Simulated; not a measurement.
A free-standing chair-type functionalised monolayer of GeH, relaxed with r2SCAN: 5 runs in a plane-wave code, each a calculation of independent-particle optics. The sheet's in-plane cell has a = 4.012 Å, b = 4.012 Å (γ = 120.0°), and its outermost atoms lie 3.80 Å apart along the normal. Around Ge lie 1 H at 1.53 Å and 3 Ge at 2.43 Å; around H lie 1 Ge at 1.53 Å. All values are calculated for a non-magnetic cell, which may be hypothetical.

```yaml
crystal:
  lattice:
    - [4.01182, 0.00000, 0.00000]
    - [-2.00591, 3.47434, 0.00000]
    - [0.00000, 0.00000, 31.37160]
  atoms:
    - { symbol: Ge, position: [0.33333, 0.66667, 0.33046] }
    - { symbol: Ge, position: [0.66667, 0.33333, 0.30706] }
    - { symbol: H, position: [0.33333, 0.66667, 0.37938] }
    - { symbol: H, position: [0.66667, 0.33333, 0.25814] }
```
The sheet repeats along a and b alone.

On meshes this coarse, single peaks can be features of the mesh. No local fields, no excitons; the zone sum runs over the cells of the mesh, and ε∞ includes the bands left out of the spectrum. Up to four peaks are listed, those above 15 % of the tallest and inside the complete range; the four can differ from row to row. Rows marked drawn have settings drawn at random (some not listed).

```csv
functional,k mesh,broadening (eV),scissors (eV),range (eV),settings,direct gap on the mesh before scissors (eV),ε∞ xx,ε∞ yy,ε∞ zz,complete up to (eV),tallest peaks of mean ε₂ (eV)
PBE,6×6×1,0.1,0.00,0–12,chosen,1.22,2.57,2.57,1.52,12.0,1.35 3.55 4.15 7.60
r2SCAN,6×6×1,0.1,0.00,0–12,chosen,1.55,2.30,2.30,1.47,12.0,1.70 3.90 4.50 8.15
PBE,6×6×1,0.1,0.75 (to HSE06),0–12,chosen,1.22,2.25,2.25,1.47,12.0,2.10 4.30 4.90 8.35
r2SCAN,6×6×1,0.15,0.00,2–30,drawn,1.55,2.30,2.30,1.47,30.0,3.90 4.45 8.20
```

Question: Estimate from these rows what the further settings give.
```json
{"functional": "PBE", "k mesh": "6×6×1", "broadening (eV)": "0.03", "scissors (eV)": "0.30", "range (eV)": "0–10", "settings": "drawn"}
```

Answer:

| functional | k mesh | broadening (eV) | scissors (eV) | range (eV) | settings | direct gap on the mesh before scissors (eV) | ε∞ xx | ε∞ yy | ε∞ zz | complete up to (eV) | tallest peaks of mean ε₂ (eV) |
| --- | --- | --- | --- | --- | --- | --- | --- | --- | --- | --- | --- |
| PBE | 6×6×1 | 0.03 | 0.30 | 0–10 | drawn | 1.22 | 2.42 | 2.42 | 1.50 | 10.0 | 1.60 3.80 4.40 7.90 |

A sheet's ε refers to the whole height of the cell: ε − 1 falls as one over that height, zz lacks the depolarisation, and means are over the plane.

Spin-orbit coupling is left out.

Timing: 5 timed runs behind this (inputs of 4 atoms) took 13 to 88 s of wall time each (median 16 s), on 4 threads of Arm Neoverse V1. Launch command: `dft run input.yaml --threads 4 --pin off --max-ram 5529MiB --backend cpu --events-out ev --progress --plain --runs-dir out`. The hosts were shared, so the times are rough. The program was a development build.
